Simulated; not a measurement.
AlBP2, ordered on the zincblende lattice (P-4m2) with 4 atoms a cell, relaxed with r2SCAN. The symmetry is P-4m2 (No. 115, tetragonal); a = 3.492 Å, c = 5.214 Å in the conventional setting, 15.89 Å³ an atom. Around B lie 4 P at 2.06 Å; around P lie 2 B at 2.06 Å and 2 Al at 2.31 Å; around Al lie 4 P at 2.31 Å.

```
CELL_PARAMETERS angstrom
3.49211 0.00000 0.00000
0.00000 3.49211 0.00000
0.00000 0.00000 5.21358
ATOMIC_POSITIONS crystal
B 0.00000 0.00000 0.00000
P 0.00000 0.50000 0.20914
Al 0.50000 0.50000 0.50000
P 0.50000 0.00000 0.79086
```

The questions ask for values computed with an electronic-structure code on this geometry. All values are calculated for a non-magnetic cell, which may be hypothetical.

Given (8×8×6 mesh): PBE gives an indirect gap of 0.74 eV, from Γ to M–Γ (0.20 of the way from M); the least direct gap is 0.78 eV at Γ.

(1) What does r2SCAN give for the gap (8×8×6 mesh)?

(2) Estimate the gap with HSE06 on 6×6×4.

(3) How does the gap change from PBE to PBE0 (6×6×4)?

(4) What does G0W0@PBE with 189 empty bands, a screening cutoff of 120 eV and a 4×4×4 mesh give?

(5) How do the levels compare, in gap and in cost?

## Answers

(1) The r2SCAN gap is indirect, 0.95 eV (Γ to M–Γ (0.16 of the way from M)), below the direct gap of 1.04 eV at Γ. The gap differs by +0.21 eV from PBE's.

(2) With HSE06 the valence top lies at Γ and the conduction bottom at M–Γ (0.16 of the way from M), 1.40 eV higher; the smallest vertical gap, at Γ, is 1.50 eV. The gap differs by +0.66 eV from PBE's.

(3) PBE0 gives an indirect gap of 2.07 eV, from Γ to M–Γ (0.16 of the way from M); the least direct gap is 2.19 eV at Γ. The gap differs by +1.33 eV from PBE's.

(4) 1.43 eV (the shift on the mesh added to PBE's least gap). G0W0 moves the gap on the mesh from 0.78 eV (PBE) to 1.47 eV (direct at Γ). Renormalisation factors Z lie between 0.74 and 0.79. G0W0 here is at a finite number of bands, screening cutoff and k mesh, not at the basis limit.

(5) Taking G0W0@PBE (189 empty bands, 120 eV, 4×4×4), 1.43 eV, as the yardstick (a computed one, not at the basis limit), HSE06 comes nearest, -0.03 eV off, at about 7 times r2SCAN's cost; G0W0 itself took about 7 times r2SCAN's cost. The others: r2SCAN -0.48, PBE0 +0.64, PBE -0.69 eV. The yardstick's own error is a tenth of an eV or more. r2SCAN covers 33 % of the step from PBE to HSE06, while HSE06 needs about 7 times r2SCAN's cost (on a coarser mesh). All these functionals give a gap of the same kind, indirect. G0W0's edges on its mesh differ in kind.

Where an edge lies off the special points, it is a point of the mesh or the k point where a search put PBE's edge or least direct gap, reused for the other functionals, whose own edges may lie a little apart; PBE's own value is read along its path and can be a few hundredths of an eV high.

The meshes of the hybrids are coarse, so their gaps aren't converged to the digits shown.

Run times: 7 timed runs behind this (inputs of 4 atoms) took 5.7 to 71 s of wall time each (median 20 s), on 2 threads of Arm Neoverse V1. Of these: PBE band structure, 5.7 s; r2SCAN single point, 9.3 s; r2SCAN relaxation, 18 s; PBE relaxation, 20 s; HSE06 single point, 69 s; PBE0 single point, 71 s. Launch command: `dft run input.yaml --threads 2 --pin off --max-ram 2211MiB --backend cpu --events-out ev --progress --plain --runs-dir out`. The times give a sense of scale, and aren't a controlled comparison. The hosts were shared, so the times are rough. The program was a development build.
